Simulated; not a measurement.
## Zincblende alloy of BeS and BeSe (2 of 32 S sites exchanged), 64 atoms

These are results of DFT, PBEsol, PAW, plane waves, not measurements.

Command:

```sh
dft run in.yaml --threads 2 --pin off --max-ram 30400MiB --runs-dir r --events-out ev --progress --plain --backend cuda --devices 0, --max-vram 18GiB
```

The input less its lattice and atoms:

```yaml
crystal:
  symmetry: { detect: false }
kpoints:
  mp_grid: { grid: [1, 1, 1], shift: [0.25, 0.25, 0.25] }
hamiltonian:
  xc: pbesol
scf:
  occupations: { method: fermi_dirac, width: 0.01 }
relax:
  f_tol: 0.03
  max_steps: 80
  escape_saddle: false
  adjacent_minimum: "off"
  cell: { fix: [shape] }
output:
  forces: true
  eigenvalues: true
  populations: true
```

Start:

```xyz
64
Lattice="9.7109 0.0000 0.0000 0.0000 9.7109 0.0000 0.0000 0.0000 9.7109" Properties=species:S:1:pos:R:3 pbc="T T T"
Be    9.6861    9.7034    0.0027
Be    9.6930    9.6938    4.8244
Be    9.6980    4.8465    9.7071
Be    9.7103    4.8461    4.8519
Be    4.8162    9.6872    0.0170
Be    4.8548    9.6895    4.8718
Be    4.8453    4.8082    9.6962
Be    4.8778    4.8622    4.8578
Be    2.4113    2.4399    9.7058
Be    2.4392    2.4138    4.8762
Be    2.4205    7.3212    9.6997
Be    2.4382    7.2910    4.8321
Be    7.2958    2.4223    0.0004
Be    7.2494    2.4322    4.8747
Be    7.2787    7.2909    0.0138
Be    7.3067    7.2725    4.8676
Be    2.4321    0.0491    2.4164
Be    2.4300    0.0045    7.3201
Be    2.4488    4.8229    2.4238
Be    2.4303    4.8537    7.2927
Be    7.2659    9.6922    2.4501
Be    7.2617    0.0207    7.2788
Be    7.2626    4.8499    2.4462
Be    7.2789    4.8644    7.2670
Be    9.6967    2.4413    2.4254
Be    0.0226    2.3976    7.2394
Be    0.0124    7.2470    2.4050
Be    9.6843    7.3054    7.2753
Be    4.8322    2.4309    2.4447
Be    4.8716    2.4246    7.2617
Be    4.8252    7.2810    2.4358
Be    4.8410    7.2813    7.2938
S     1.1765    1.2075    1.2464
S     1.1930    1.2219    6.0448
S     1.2211    6.0934    1.2289
S     1.2232    6.0482    6.0865
S     6.0880    1.2212    1.2217
S     6.0818    1.1777    6.0707
S     6.0710    6.0405    1.2229
S     6.0525    6.0372    6.0680
S     3.6474    3.6413    1.2212
S     3.6539    3.6282    6.0474
S     3.6587    8.5217    1.2367
S     8.5143    3.6459    1.1927
S     8.5182    3.6773    6.0862
S     8.5034    8.4793    1.2035
S     8.5237    8.5221    6.0726
S     3.6486    1.2148    3.6593
S     3.6432    6.0554    3.6362
S     3.6237    6.0834    8.4894
S     8.5227    1.2506    3.5968
S     8.5324    1.2198    8.4954
S     8.4919    6.0649    3.6233
S     8.5070    6.0938    8.5213
S     1.2002    3.6335    3.6160
S     1.2003    3.6071    8.4987
S     1.2027    8.4826    3.6317
S     1.2164    8.5149    8.4855
S     6.0888    3.6502    3.6205
S     6.0731    3.6531    8.4955
S     6.0830    8.5213    3.6361
S     6.0712    8.4795    8.4900
Se    3.6400    8.5313    6.0912
Se    3.6493    1.2259    8.5116
```

Steps:

```tsv
step	energy less the first (eV)	largest force component (eV/Å)	pressure (GPa)
start	0.000	1.252	0.25
1	-0.527	0.453	0.02
2	-0.640	0.046	-0.02
3	-0.641	0.006	0.00
4	-0.641	0.006	0.00
```

A structure on the way, about -0.64 eV from the start:

```
Be S Se
1.0
     9.71277    0.00000    0.00000
     0.00000    9.71277    0.00000
     0.00000    0.00000    9.71277
Be S Se
32 30 2
Direct
  0.99880 0.99983 0.00062
  0.99892 0.99959 0.49895
  0.99900 0.50034 0.99994
  0.99919 0.49919 0.49952
  0.50480 0.99499 0.00501
  0.50489 0.00476 0.49459
  0.50002 0.49934 0.00060
  0.50020 0.50031 0.49904
  0.24461 0.25544 0.00541
  0.25002 0.25036 0.49950
  0.24993 0.74949 0.00004
  0.24460 0.74431 0.49411
  0.75028 0.24989 0.99993
  0.75130 0.25073 0.49888
  0.75134 0.74897 0.00064
  0.75039 0.74974 0.49959
  0.24989 0.99996 0.24974
  0.23937 0.99989 0.74985
  0.24943 0.49991 0.24974
  0.24978 0.49992 0.74997
  0.75122 0.99986 0.24985
  0.75053 0.99982 0.74977
  0.74977 0.49989 0.24988
  0.75129 0.49974 0.74958
  0.99921 0.25002 0.25045
  0.99885 0.25040 0.74988
  0.99919 0.74951 0.24896
  0.99889 0.74897 0.74962
  0.50003 0.25058 0.24936
  0.50490 0.25513 0.74490
  0.49990 0.74908 0.25013
  0.50497 0.74464 0.75466
  0.12345 0.12534 0.12664
  0.12228 0.12646 0.62357
  0.12483 0.62488 0.12517
  0.12357 0.62370 0.62495
  0.62647 0.12518 0.12671
  0.62777 0.12659 0.62378
  0.62512 0.62486 0.12544
  0.62674 0.62369 0.62495
  0.37506 0.37643 0.12654
  0.37533 0.37676 0.62386
  0.37517 0.87370 0.12651
  0.87485 0.37525 0.12535
  0.87518 0.37516 0.62496
  0.87494 0.87487 0.12530
  0.87502 0.87501 0.62500
  0.37520 0.12649 0.37385
  0.37499 0.62374 0.37373
  0.37525 0.62368 0.87658
  0.87503 0.12524 0.37509
  0.87495 0.12511 0.87521
  0.87507 0.62493 0.37500
  0.87490 0.62497 0.87517
  0.12493 0.37510 0.37507
  0.12345 0.37652 0.87523
  0.12358 0.87492 0.37351
  0.12209 0.87344 0.87659
  0.62515 0.37532 0.37510
  0.62663 0.37648 0.87520
  0.62648 0.87490 0.37397
  0.62773 0.87376 0.87654
  0.37507 0.87371 0.62386
  0.37502 0.12640 0.87633
```

End:

```
Be S Se
1.0
     9.71213    0.00000    0.00000
     0.00000    9.71213    0.00000
     0.00000    0.00000    9.71213
Be S Se
32 30 2
Direct
  0.99877 0.99982 0.00061
  0.99887 0.99966 0.49901
  0.99900 0.50041 0.99991
  0.99917 0.49915 0.49963
  0.50481 0.99491 0.00502
  0.50485 0.00478 0.49465
  0.49995 0.49931 0.00058
  0.50000 0.50032 0.49907
  0.24467 0.25546 0.00545
  0.24993 0.25025 0.49954
  0.24986 0.74948 0.00010
  0.24462 0.74420 0.49411
  0.75013 0.24984 0.99989
  0.75123 0.25065 0.49895
  0.75120 0.74895 0.00062
  0.75022 0.74978 0.49971
  0.24982 0.99990 0.24979
  0.23939 0.99979 0.74980
  0.24953 0.49985 0.24979
  0.24978 0.49986 0.74990
  0.75116 0.99980 0.24985
  0.75038 0.99981 0.74980
  0.74976 0.49984 0.24985
  0.75122 0.49974 0.74970
  0.99911 0.24995 0.25050
  0.99881 0.25046 0.74986
  0.99914 0.74959 0.24905
  0.99883 0.74901 0.74969
  0.49993 0.25055 0.24937
  0.50485 0.25507 0.74489
  0.49987 0.74907 0.25023
  0.50490 0.74463 0.75475
  0.12344 0.12533 0.12665
  0.12214 0.12660 0.62358
  0.12481 0.62496 0.12511
  0.12353 0.62360 0.62492
  0.62666 0.12521 0.12655
  0.62803 0.12666 0.62364
  0.62531 0.62488 0.12536
  0.62680 0.62375 0.62500
  0.37504 0.37652 0.12657
  0.37524 0.37672 0.62372
  0.37517 0.87368 0.12658
  0.87496 0.37525 0.12531
  0.87521 0.37522 0.62493
  0.87507 0.87492 0.12531
  0.87506 0.87498 0.62497
  0.37522 0.12660 0.37370
  0.37501 0.62366 0.37366
  0.37526 0.62364 0.87661
  0.87513 0.12525 0.37497
  0.87502 0.12519 0.87527
  0.87509 0.62494 0.37495
  0.87508 0.62491 0.87523
  0.12487 0.37517 0.37506
  0.12343 0.37662 0.87529
  0.12352 0.87493 0.37349
  0.12205 0.87357 0.87665
  0.62533 0.37532 0.37494
  0.62673 0.37647 0.87523
  0.62669 0.87498 0.37378
  0.62801 0.87364 0.87665
  0.37508 0.87369 0.62375
  0.37506 0.12645 0.87641
```

The calculation finished and met its thresholds.

Time: 18 s of wall time on one NVIDIA H100 with 2 processor threads, on a host shared with other runs; peak host memory 1.2 GiB.

**Question.** How much energy did the relaxation gain, and which atom moved most?

**Answer.** 0.64 eV in 4 steps, from a start with small random displacements; atom 18 (Be) moved 0.11 Å, the median atom 0.03 Å (drift of the whole cell removed).
